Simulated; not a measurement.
CsBr built on the rocksalt prototype, relaxed with r2SCAN: 9 runs, each a construction of maximally localised Wannier functions. It is cubic, Fm-3m (No. 225); a = 7.314 Å in the conventional setting, 48.91 Å³ an atom. Cs is surrounded by 6 Br at 3.66 Å; Br is surrounded by 6 Cs at 3.66 Å. The structure was generated, not taken from experiment, and needn't be the ground state; spin polarisation is off.

```
Cs Br
1.0
     0.00000    3.65696    3.65696
     3.65696    0.00000    3.65696
     3.65696    3.65696    0.00000
Cs Br
1 1
Direct
  0.00000 0.00000 0.00000
  0.50000 0.50000 0.50000
```

Windows count from the top of the filled bands; a dash means that no such window was set (without an outer window there is no disentanglement). Rows marked drawn have settings drawn at random (some not listed).

```json
{"functional": "PBE", "SCF mesh": "6×6×6", "trial orbitals": "Br s, Br p", "functions": "4", "mesh": "4×4×4", "window (eV)": "–", "frozen (eV)": "–", "settings": "chosen", "Ω total (Å²)": "6.25", "Ω invariant (Å²)": "5.40", "largest spread (Å²)": "1.56", "least projectability": "0.97", "interpolation miss of the model's filled bands (eV, to the nearest computed level)": "0.011"}
{"functional": "PBE", "SCF mesh": "6×6×6", "trial orbitals": "Br s, Br p", "functions": "4", "mesh": "6×6×6", "window (eV)": "–", "frozen (eV)": "–", "settings": "chosen", "Ω total (Å²)": "6.48", "Ω invariant (Å²)": "5.62", "largest spread (Å²)": "1.62", "least projectability": "0.97", "interpolation miss of the model's filled bands (eV, to the nearest computed level)": "0.001"}
{"functional": "PBE", "SCF mesh": "6×6×6", "trial orbitals": "Br p", "functions": "3", "mesh": "4×4×4", "window (eV)": "–", "frozen (eV)": "–", "settings": "chosen", "Ω total (Å²)": "6.07", "Ω invariant (Å²)": "6.05", "largest spread (Å²)": "2.02", "least projectability": "0.98", "interpolation miss of the model's filled bands (eV, to the nearest computed level)": "0.013"}
{"functional": "r2SCAN", "SCF mesh": "6×6×6", "trial orbitals": "Br s, Br p", "functions": "4", "mesh": "4×4×4", "window (eV)": "–", "frozen (eV)": "–", "settings": "chosen", "Ω total (Å²)": "6.12", "Ω invariant (Å²)": "5.26", "largest spread (Å²)": "1.53", "least projectability": "0.97", "interpolation miss of the model's filled bands (eV, to the nearest computed level)": "0.010"}
{"functional": "r2SCAN", "SCF mesh": "6×6×6", "trial orbitals": "Br p", "functions": "3", "mesh": "4×4×4", "window (eV)": "–", "frozen (eV)": "–", "settings": "chosen", "Ω total (Å²)": "5.93", "Ω invariant (Å²)": "5.92", "largest spread (Å²)": "1.98", "least projectability": "0.98", "interpolation miss of the model's filled bands (eV, to the nearest computed level)": "0.011"}
{"functional": "HSE06", "SCF mesh": "4×4×4", "trial orbitals": "Br s, Br p", "functions": "4", "mesh": "4×4×4", "window (eV)": "–", "frozen (eV)": "–", "settings": "chosen", "Ω total (Å²)": "6.13", "Ω invariant (Å²)": "5.27", "largest spread (Å²)": "1.53", "least projectability": "0.97", "interpolation miss of the model's filled bands (eV, to the nearest computed level)": "–"}
{"functional": "HSE06", "SCF mesh": "4×4×4", "trial orbitals": "Br p", "functions": "3", "mesh": "4×4×4", "window (eV)": "–", "frozen (eV)": "–", "settings": "chosen", "Ω total (Å²)": "5.95", "Ω invariant (Å²)": "5.93", "largest spread (Å²)": "1.98", "least projectability": "0.98", "interpolation miss of the model's filled bands (eV, to the nearest computed level)": "–"}
{"functional": "PBE", "SCF mesh": "6×6×6", "trial orbitals": "Br p", "functions": "3", "mesh": "2×2×2", "window (eV)": "–", "frozen (eV)": "–", "settings": "drawn", "Ω total (Å²)": "4.98", "Ω invariant (Å²)": "4.94", "largest spread (Å²)": "1.66", "least projectability": "0.98", "interpolation miss of the model's filled bands (eV, to the nearest computed level)": "0.167"}
{"functional": "PBE", "SCF mesh": "6×6×6", "trial orbitals": "Br p", "functions": "3", "mesh": "4×4×4", "window (eV)": "-11.3 to +7.9", "frozen (eV)": "–", "settings": "drawn", "Ω total (Å²)": "5.67", "Ω invariant (Å²)": "5.65", "largest spread (Å²)": "1.89", "least projectability": "0.98", "interpolation miss of the model's filled bands (eV, to the nearest computed level)": "0.112"}
```

1 of the rows take their functions from a window without a frozen part or with a poor projection: such a subspace needn't follow the bands named, so its spread can't be set beside the others.

A dash in the last column means that the miss wasn't evaluated.

For Br s, Br p with PBE the spread goes 6.25 Å² (4×4×4), 6.48 Å² (6×6×6): finite differences on a coarse mesh understate it.

Spin-orbit coupling is left out.

Run times: 9 timed runs behind this (inputs of 2 atoms) needed 1.1 to 34 s of wall time each (median 1.8 s), on 4 threads of Arm Neoverse V1. Launch command: `dft run input.yaml --threads 4 --pin off --max-ram 3686MiB --backend cpu --events-out ev --progress --plain --runs-dir out`. The hosts were shared, so the times are rough. The program was a development build.
